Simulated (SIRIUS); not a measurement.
# NbW (Fm-3m) in SIRIUS: notebook

One crystal, NbW, is run at these levels: PBE; tasks: single point.

All numbers are computed with SIRIUS 7.12.0; they aren't measurements. Logs are shortened: lines on timing, memory, paths and dates and some standing lists are left out, and cuts for length are marked. The log counts tension as positive stress, the text compression.

## Step 1: The structure

It takes space group Fm-3m (No. 225, cubic). The conventional cell has a = 5.359 Å, b = 5.359 Å, c = 5.359 Å, α = 90.00°, β = 90.00°, γ = 90.00°. Nb (site symmetry m-3m) has 6 W at 2.68 Å as nearest neighbours. W (site symmetry m-3m) has 6 Nb at 2.68 Å as nearest neighbours.

The cell was built by a generator and needn't be a form met in nature.

## Step 2: Single point, PBE

sirius.json reads:

```json
{
  "control": {
    "processing_unit": "cpu",
    "std_evp_solver_name": "lapack",
    "gen_evp_solver_name": "lapack",
    "verbosity": 2,
    "print_forces": true,
    "ortho_rf": true,
    "use_second_variation": true,
    "rmt_max": 3.0,
    "num_bands_to_print": 24,
    "save_wf": true
  },
  "parameters": {
    "electronic_structure_method": "full_potential_lapwlo",
    "xc_functionals": ["XC_GGA_X_PBE", "XC_GGA_C_PBE"],
    "core_relativity": "dirac",
    "valence_relativity": "iora",
    "num_fv_states": 32,
    "smearing": "fermi_dirac",
    "smearing_width": 0.0003674932,
    "pw_cutoff": 20,
    "gk_cutoff": 3.62,
    "lmax_apw": 11,
    "lmax_rho": 8,
    "lmax_pot": 8,
    "num_mag_dims": 0,
    "auto_rmt": 0,
    "ngridk": [9, 9, 9],
    "shiftk": [0, 0, 0],
    "num_dft_iter": 80,
    "energy_tol": 1e-07,
    "density_tol": 1e-05,
    "use_symmetry": true
  },
  "settings": {"tol_ne": 1e-10},
  "iterative_solver": {"type": "exact"},
  "mixer": {"type": "anderson", "beta": 0.5, "max_history": 8},
  "unit_cell": {
    "lattice_vectors": [[0.0, 5.0632187948, 5.0632187948], [5.0632187948, 0.0, 5.0632187948], [5.0632187948, 5.0632187948, 0.0]],
    "atom_types": ["Nb", "W"],
    "atom_files": {"Nb": "Nb.json", "W": "W.json"},
    "atoms": {"Nb": [[0.0, 0.0, 0.0]], "W": [[0.5, 0.5, 0.5]]}
  }
}
```

Nb.json reads:

```json
{
  "name": "niobium",
  "symbol": "Nb",
  "number": 41,
  "mass": 92.90638,
  "rmin": 1e-06,
  "rmt": 2.44,
  "nrmt": 800,
  "rinf": 17.91,
  "core": "1s2s2p3s3p3d",
  "valence": [
    {"basis": [{"enu": 0.18, "dme": 0, "n": 0, "auto": 0}, {"enu": 0.18, "dme": 1, "n": 0, "auto": 0}]},
    {"l": 0, "n": 1, "basis": [{"enu": 0.28, "dme": 0, "n": 0, "auto": 0}]},
    {"l": 1, "n": 2, "basis": [{"enu": 0.28, "dme": 0, "n": 0, "auto": 0}]},
    {"l": 2, "n": 3, "basis": [{"enu": 0.28, "dme": 0, "n": 0, "auto": 0}]},
    {"l": 3, "n": 4, "basis": [{"enu": 0.28, "dme": 0, "n": 0, "auto": 0}]}
  ],
  "lo": [
    {"l": 0, "basis": [{"enu": 0.28, "dme": 0, "n": 0, "auto": 0}, {"enu": 0.28, "dme": 1, "n": 0, "auto": 0}]},
    {
      "l": 0,
      "basis": [{"enu": -1.7446, "dme": 0, "n": 4, "auto": 1}, {"enu": -1.7446, "dme": 1, "n": 4, "auto": 1}]
    },
    {
      "l": 0,
      "basis": [{"enu": -1.7446, "dme": 1, "n": 4, "auto": 1}, {"enu": 0.28, "dme": 0, "n": 0, "auto": 0}]
    },
    {"l": 0, "basis": [{"enu": 0.28, "dme": 0, "n": 0, "auto": 0}, {"enu": 2.9674, "dme": 0, "n": 0, "auto": 0}]},
    {"l": 1, "basis": [{"enu": 0.28, "dme": 0, "n": 0, "auto": 0}, {"enu": 0.28, "dme": 1, "n": 0, "auto": 0}]},
    {
      "l": 1,
      "basis": [{"enu": -0.8722, "dme": 0, "n": 4, "auto": 1}, {"enu": -0.8722, "dme": 1, "n": 4, "auto": 1}]
    },
    {
      "l": 1,
      "basis": [{"enu": -0.8722, "dme": 1, "n": 4, "auto": 1}, {"enu": 0.28, "dme": 0, "n": 0, "auto": 0}]
    },
    {"l": 1, "basis": [{"enu": 0.28, "dme": 0, "n": 0, "auto": 0}, {"enu": 3.3706, "dme": 0, "n": 0, "auto": 0}]},
    {"l": 2, "basis": [{"enu": 0.28, "dme": 0, "n": 0, "auto": 0}, {"enu": 0.28, "dme": 1, "n": 0, "auto": 0}]},
    {"l": 2, "basis": [{"enu": 0.28, "dme": 1, "n": 0, "auto": 0}, {"enu": 0.28, "dme": 2, "n": 0, "auto": 0}]},
    {"l": 2, "basis": [{"enu": 0.28, "dme": 0, "n": 0, "auto": 0}, {"enu": 2.9003, "dme": 0, "n": 0, "auto": 0}]},
    {"l": 3, "basis": [{"enu": 0.28, "dme": 0, "n": 0, "auto": 0}, {"enu": 0.28, "dme": 1, "n": 0, "auto": 0}]},
    {"l": 3, "basis": [{"enu": 0.28, "dme": 0, "n": 0, "auto": 0}, {"enu": 3.2026, "dme": 0, "n": 0, "auto": 0}]}
  ],
  "free_atom": [... radial grid and density of the free atom, the start of the SCF ...]
}
```

W.json reads:

```json
{
  "name": "tungsten",
  "symbol": "W",
  "number": 74,
  "mass": 183.84,
  "rmin": 1e-06,
  "rmt": 2.54,
  "nrmt": 800,
  "rinf": 14.93,
  "core": "1s2s2p3s3p3d4s4p4d",
  "valence": [
    {"basis": [{"enu": 0.18, "dme": 0, "n": 0, "auto": 0}, {"enu": 0.18, "dme": 1, "n": 0, "auto": 0}]},
    {"l": 0, "n": 1, "basis": [{"enu": 0.28, "dme": 0, "n": 0, "auto": 0}]},
    {"l": 1, "n": 2, "basis": [{"enu": 0.28, "dme": 0, "n": 0, "auto": 0}]},
    {"l": 2, "n": 3, "basis": [{"enu": 0.28, "dme": 0, "n": 0, "auto": 0}]},
    {"l": 3, "n": 4, "basis": [{"enu": 0.28, "dme": 0, "n": 0, "auto": 0}]},
    {"l": 4, "n": 5, "basis": [{"enu": 0.28, "dme": 0, "n": 0, "auto": 0}]}
  ],
  "lo": [
    {"l": 0, "basis": [{"enu": 0.28, "dme": 0, "n": 0, "auto": 0}, {"enu": 0.28, "dme": 1, "n": 0, "auto": 0}]},
    {
      "l": 0,
      "basis": [{"enu": -2.4475, "dme": 0, "n": 5, "auto": 1}, {"enu": -2.4475, "dme": 1, "n": 5, "auto": 1}]
    },
    {
      "l": 0,
      "basis": [{"enu": -2.4475, "dme": 1, "n": 5, "auto": 1}, {"enu": 0.28, "dme": 0, "n": 0, "auto": 0}]
    },
    {"l": 0, "basis": [{"enu": 0.28, "dme": 0, "n": 0, "auto": 0}, {"enu": 2.76, "dme": 0, "n": 0, "auto": 0}]},
    {"l": 1, "basis": [{"enu": 0.28, "dme": 0, "n": 0, "auto": 0}, {"enu": 0.28, "dme": 1, "n": 0, "auto": 0}]},
    {
      "l": 1,
      "basis": [{"enu": -1.1374, "dme": 0, "n": 5, "auto": 1}, {"enu": -1.1374, "dme": 1, "n": 5, "auto": 1}]
    },
    {
      "l": 1,
      "basis": [{"enu": -1.1374, "dme": 1, "n": 5, "auto": 1}, {"enu": 0.28, "dme": 0, "n": 0, "auto": 0}]
    },
    {"l": 1, "basis": [{"enu": 0.28, "dme": 0, "n": 0, "auto": 0}, {"enu": 3.132, "dme": 0, "n": 0, "auto": 0}]},
    {"l": 2, "basis": [{"enu": 0.28, "dme": 0, "n": 0, "auto": 0}, {"enu": 0.28, "dme": 1, "n": 0, "auto": 0}]},
    {"l": 2, "basis": [{"enu": 0.28, "dme": 1, "n": 0, "auto": 0}, {"enu": 0.28, "dme": 2, "n": 0, "auto": 0}]},
    {"l": 2, "basis": [{"enu": 0.28, "dme": 0, "n": 0, "auto": 0}, {"enu": 2.698, "dme": 0, "n": 0, "auto": 0}]},
    {"l": 3, "basis": [{"enu": 0.28, "dme": 0, "n": 0, "auto": 0}, {"enu": 0.28, "dme": 1, "n": 0, "auto": 0}]},
    {
      "l": 3,
      "basis": [{"enu": -0.7862, "dme": 0, "n": 4, "auto": 1}, {"enu": -0.7862, "dme": 1, "n": 4, "auto": 1}]
    },
    {
      "l": 3,
      "basis": [{"enu": -0.7862, "dme": 1, "n": 4, "auto": 1}, {"enu": 0.28, "dme": 0, "n": 0, "auto": 0}]
    },
    {"l": 3, "basis": [{"enu": 0.28, "dme": 0, "n": 0, "auto": 0}, {"enu": 3.876, "dme": 0, "n": 0, "auto": 0}]},
    {"l": 4, "basis": [{"enu": 0.28, "dme": 0, "n": 0, "auto": 0}, {"enu": 0.28, "dme": 1, "n": 0, "auto": 0}]},
    {"l": 4, "basis": [{"enu": 0.28, "dme": 0, "n": 0, "auto": 0}, {"enu": 3.256, "dme": 0, "n": 0, "auto": 0}]}
  ],
  "free_atom": [... radial grid and density of the free atom, the start of the SCF ...]
}
```

sirius_start.json reads:

```json
{
  "control": {
    "processing_unit": "cpu",
    "std_evp_solver_name": "lapack",
    "gen_evp_solver_name": "lapack",
    "verbosity": 1,
    "print_forces": false,
    "ortho_rf": true,
    "use_second_variation": true,
    "rmt_max": 3.0,
    "num_bands_to_print": 24,
    "save_wf": false
  },
  "parameters": {
    "electronic_structure_method": "full_potential_lapwlo",
    "xc_functionals": ["XC_LDA_X", "XC_LDA_C_PW"],
    "core_relativity": "dirac",
    "valence_relativity": "iora",
    "num_fv_states": 32,
    "smearing": "fermi_dirac",
    "smearing_width": 0.0055123983,
    "pw_cutoff": 20,
    "gk_cutoff": 2.9,
    "lmax_apw": 11,
    "lmax_rho": 8,
    "lmax_pot": 8,
    "num_mag_dims": 0,
    "auto_rmt": 0,
    "ngridk": [4, 4, 4],
    "shiftk": [0, 0, 0],
    "num_dft_iter": 30,
    "energy_tol": 0.01,
    "density_tol": 0.05,
    "use_symmetry": true
  },
  "settings": {"tol_ne": 1e-10},
  "iterative_solver": {"type": "exact"},
  "mixer": {"type": "anderson", "beta": 0.5, "max_history": 8},
  "unit_cell": {
    "lattice_vectors": [[0.0, 5.0632187948, 5.0632187948], [5.0632187948, 0.0, 5.0632187948], [5.0632187948, 5.0632187948, 0.0]],
    "atom_types": ["Nb", "W"],
    "atom_files": {"Nb": "Nb.json", "W": "W.json"},
    "atoms": {"Nb": [[0.0, 0.0, 0.0]], "W": [[0.5, 0.5, 0.5]]}
  }
}
```

Potentials or basis: all-electron FP-LAPW, apw+lo standard.

The run is started by

```console
$ OMP_NUM_THREADS=1 sirius.scf --input=sirius_start.json --output=start.json
$ OMP_NUM_THREADS=1 sirius.scf --input=sirius.json --output=output.json --task=1
```

Output:

```text
[info] SIRIUS version : 7.12.0
[info] number of MPI ranks           : 1
[info] MPI grid                      : 1 1
[info] maximum number of OMP threads : 1
[fft] FFT context for density and potential
[fft] =====================================
[fft]   plane wave cutoff                     : 20
[fft]   grid size                             : 48 48 48   total : 110592
[fft]   grid limits                           : -23 24   -23 24   -23 24
[fft]   number of G-vectors within the cutoff : 35053
[fft]   number of G-shells                    : 940
[fft] FFT context for coarse grid
[fft] =====================================
[fft]   plane wave cutoff                     : 7.24
[fft]   grid size                             : 20 20 20   total : 8000
[fft]   grid limits                           : -9 10   -9 10   -9 10
[fft]   number of G-vectors within the cutoff : 1687
[fft]   number of G-shells                    : 67
[unit cell] lattice vectors
[unit cell]   a1 :       0.0000000000      5.0632187948      5.0632187948
[unit cell]   a2 :       5.0632187948      0.0000000000      5.0632187948
[unit cell]   a3 :       5.0632187948      5.0632187948      0.0000000000
[unit cell] reciprocal lattice vectors
[unit cell]   b1 :      -0.6204734144      0.6204734144      0.6204734144
[unit cell]   b2 :       0.6204734144     -0.6204734144      0.6204734144
[unit cell]   b3 :       0.6204734144      0.6204734144     -0.6204734144
[unit cell] unit cell volume :       259.60322302 [a.u.^3]
[unit cell] 1/sqrt(omega)    :         0.06206474
[unit cell] MT volume        :       129.49162369 (49.88%)
[unit cell] IT volume        :       130.11159933 (50.12%)
[unit cell] number of atom types : 2
[unit cell] type id : 0 symbol : Nb mt_radius :   2.440000 num_atoms : 1
[unit cell] type id : 1 symbol :  W mt_radius :   2.540000 num_atoms : 1
[unit cell] total number of atoms : 2
[unit cell] number of symmetry classes : 2
[unit cell] atom id  type id  class id             position                      vector_field
[unit cell] ------------------------------------------------------------------------------------------
[unit cell]      0        0        0      0.00000   0.00000   0.00000      0.00000   0.00000   0.00000
[unit cell]      1        1        1      0.50000   0.50000   0.50000      0.00000   0.00000   0.00000
[unit cell] atom id         position (Cartesian, a.u.)
[... 411 lines left out ...]
[generate_core_charge_density]   n,l,k : 2 0 1  energy :         -96.09865412
[generate_core_charge_density]   n,l,k : 2 1 1  energy :         -88.14624556
[generate_core_charge_density]   n,l,k : 2 1 2  energy :         -84.62613367
[generate_core_charge_density]   n,l,k : 3 0 1  energy :         -15.59640680
[generate_core_charge_density]   n,l,k : 3 1 1  energy :         -12.60247670
[generate_core_charge_density]   n,l,k : 3 1 2  energy :         -12.03228420
[generate_core_charge_density]   n,l,k : 3 2 2  energy :          -6.74719003
[generate_core_charge_density]   n,l,k : 3 2 3  energy :          -6.64103911
[generate_core_charge_density] atom class : 1
[generate_core_charge_density]   n,l,k : 1 0 1  energy :       -2549.92133332
[... 38 lines left out ...]
[find] valence_eval_sum               :     -23.79059616
[find] core_eval_sum                  :  -12138.80952695
[find] kinetic energy                 :   22168.25414855
[find] enuc                           :  -24835.35691724
[find] <rho|V^{XC}>                   :    -580.88431950
[find] <rho|E^{XC}>                   :    -444.43852445
[find] <mag|B^{XC}>                   :       0.00000000
[find] <rho|V^{H}>                    :  -33749.96995215
[find] smearing (-TS)                 :      -0.00002309
[find] SCF correction                 :       0.00007214
[find] Total energy                   :  -19986.52619709 (Ha),  -39973.05239418 (Ry)
[find] Free energy (E-TS)             :  -19986.52622018 (Ha),  -39973.05244035 (Ry)
[find] band gap (eV)                  :       0.00000000
[find] Efermi                         :       0.39227221
[find] iteration : 8, RMS (target) : 9.7447e-06 (1.0000e-05) , energy difference (target) : -1.1023e-09 (1.0000e-07)
[find] converged after 9 SCF iterations!
[find] Charges and magnetic moments
[find] --------------------------------------------------------------------------------
[find] atom      charge    core leakage
[find] --------------------------------------------------------------------------------
[find]    0   38.936397    3.159151e-06
[find]    1   72.171982    7.025709e-07
[find] total core leakage    : 3.86172233e-06
[find] interstitial charge   : 3.891612
[find] total charge          : 114.999991
[find] Energy
[find] --------------------------------------------------------------------------------
[find] valence_eval_sum               :     -23.79059616
[find] core_eval_sum                  :  -12138.80952695
[find] kinetic energy                 :   22168.25414855
[find] enuc                           :  -24835.35691724
[find] <rho|V^{XC}>                   :    -580.88431950
[find] <rho|E^{XC}>                   :    -444.43852445
[find] <mag|B^{XC}>                   :       0.00000000
[find] <rho|V^{H}>                    :  -33749.96995215
[find] smearing (-TS)                 :      -0.00002309
[find] SCF correction                 :       0.00007214
[find] Total energy                   :  -19986.52619709 (Ha),  -39973.05239418 (Ry)
[find] Free energy (E-TS)             :  -19986.52622018 (Ha),  -39973.05244035 (Ry)
[find] band gap (eV)                  :       0.00000000
[find] Efermi                         :       0.39227221
[ground_state]
[ground_state] ==== total Forces in Ha/bohr =====
[ground_state] atom:    0, force:       0.0000000      0.0000000      0.0000000
[ground_state] atom:    1, force:       0.0000000      0.0000000      0.0000000
[ground_state] ==== contribution from density =====
[ground_state] atom:    0, force:       0.0000000      0.0000000      0.0000000
[ground_state] atom:    1, force:       0.0000000      0.0000000      0.0000000
[ground_state] ==== contribution from Hartree potential =====
[ground_state] atom:    0, force:       0.0000000      0.0000000      0.0000000
[ground_state] atom:    1, force:       0.0000000      0.0000000      0.0000000
[ground_state] ==== contribution from IBS =====
[ground_state] atom:    0, force:       0.0000000      0.0000000      0.0000000
[ground_state] atom:    1, force:       0.0000000      0.0000000      0.0000000
```

Wall time 1.7 min (1 thread of Arm Neoverse V1, shared host); peak memory 0.49 GiB.

What came out:

* Free energy: -543861.0847 eV
* Band gap on the k mesh: none (metal or under the smearing width)
* All electrons inside the program's atomic spheres: Nb 38.94; W 72.17 (radii Nb 2.44, W 2.54 bohr)

The run has no spin-orbit coupling, so splittings on W are missing.

## Step 3: Single point, PBE

sirius.json, as its differences from that of step 2:

```diff
@@ -20,3 +20,3 @@
     "smearing": "fermi_dirac",
-    "smearing_width": 0.0003674932,
+    "smearing_width": 0.0011024797,
     "pw_cutoff": 20,
```

Nb.json is that of step 2.

W.json is that of step 2.

sirius_start.json is that of step 2.

Potentials or basis: all-electron FP-LAPW, apw+lo standard.

The run is started by

```console
$ OMP_NUM_THREADS=1 sirius.scf --input=sirius_start.json --output=start.json
$ OMP_NUM_THREADS=1 sirius.scf --input=sirius.json --output=output.json --task=1
```

Output:

```text
[info] SIRIUS version : 7.12.0
[info] number of MPI ranks           : 1
[info] MPI grid                      : 1 1
[info] maximum number of OMP threads : 1
[fft] FFT context for density and potential
[fft] =====================================
[fft]   plane wave cutoff                     : 20
[fft]   grid size                             : 48 48 48   total : 110592
[fft]   grid limits                           : -23 24   -23 24   -23 24
[fft]   number of G-vectors within the cutoff : 35053
[fft]   number of G-shells                    : 940
[fft] FFT context for coarse grid
[fft] =====================================
[fft]   plane wave cutoff                     : 7.24
[fft]   grid size                             : 20 20 20   total : 8000
[fft]   grid limits                           : -9 10   -9 10   -9 10
[fft]   number of G-vectors within the cutoff : 1687
[fft]   number of G-shells                    : 67
[unit cell] lattice vectors
[unit cell]   a1 :       0.0000000000      5.0632187948      5.0632187948
[unit cell]   a2 :       5.0632187948      0.0000000000      5.0632187948
[unit cell]   a3 :       5.0632187948      5.0632187948      0.0000000000
[unit cell] reciprocal lattice vectors
[unit cell]   b1 :      -0.6204734144      0.6204734144      0.6204734144
[unit cell]   b2 :       0.6204734144     -0.6204734144      0.6204734144
[unit cell]   b3 :       0.6204734144      0.6204734144     -0.6204734144
[unit cell] unit cell volume :       259.60322302 [a.u.^3]
[unit cell] 1/sqrt(omega)    :         0.06206474
[unit cell] MT volume        :       129.49162369 (49.88%)
[... 482 lines left out ...]
[find] band gap (eV)                  :       0.00000000
[find] Efermi                         :       0.39153362
[find] iteration : 8, RMS (target) : 8.9236e-06 (1.0000e-05) , energy difference (target) : -2.8467e-08 (1.0000e-07)
[find] converged after 9 SCF iterations!
[find] Charges and magnetic moments
[find] --------------------------------------------------------------------------------
[find] atom      charge    core leakage
[find] --------------------------------------------------------------------------------
[find]    0   38.937222    3.159315e-06
[find]    1   72.173082    7.026265e-07
[find] total core leakage    : 3.86194130e-06
[find] interstitial charge   : 3.889687
[find] total charge          : 114.999991
[find] Energy
[find] --------------------------------------------------------------------------------
[find] valence_eval_sum               :     -23.78484256
[find] core_eval_sum                  :  -12138.79712593
[find] kinetic energy                 :   22168.25398595
[find] enuc                           :  -24835.36562216
[find] <rho|V^{XC}>                   :    -580.88489484
[find] <rho|E^{XC}>                   :    -444.43895133
[find] <mag|B^{XC}>                   :       0.00000000
[find] <rho|V^{H}>                    :  -33749.95105960
[find] smearing (-TS)                 :      -0.00013649
[find] SCF correction                 :      -0.00003381
[find] Total energy                   :  -19986.52615115 (Ha),  -39973.05230231 (Ry)
[find] Free energy (E-TS)             :  -19986.52628764 (Ha),  -39973.05257529 (Ry)
[find] band gap (eV)                  :       0.00000000
[find] Efermi                         :       0.39153362
[ground_state]
[ground_state] ==== total Forces in Ha/bohr =====
[ground_state] atom:    0, force:       0.0000000      0.0000000      0.0000000
[ground_state] atom:    1, force:       0.0000000      0.0000000      0.0000000
[ground_state] ==== contribution from density =====
[ground_state] atom:    0, force:       0.0000000      0.0000000      0.0000000
[ground_state] atom:    1, force:       0.0000000      0.0000000      0.0000000
[ground_state] ==== contribution from Hartree potential =====
[ground_state] atom:    0, force:       0.0000000      0.0000000      0.0000000
[ground_state] atom:    1, force:       0.0000000      0.0000000      0.0000000
[ground_state] ==== contribution from IBS =====
[ground_state] atom:    0, force:       0.0000000      0.0000000      0.0000000
[ground_state] atom:    1, force:       0.0000000      0.0000000      0.0000000
```

It took 1.7 min on 1 thread of Arm Neoverse V1, shared host; peak memory 0.49 GiB.

What came out:

| Quantity | Value |
| --- | --- |
| Free energy | -543861.0865 eV |
| Band gap on the k mesh | none (metal or under the smearing width) |
| All electrons inside the program's atomic spheres | Nb 38.94; W 72.17 (radii Nb 2.44, W 2.54 bohr) |

Spin-orbit coupling is left out, which matters for the levels of W.

(Part 1 of 2 ends here.)
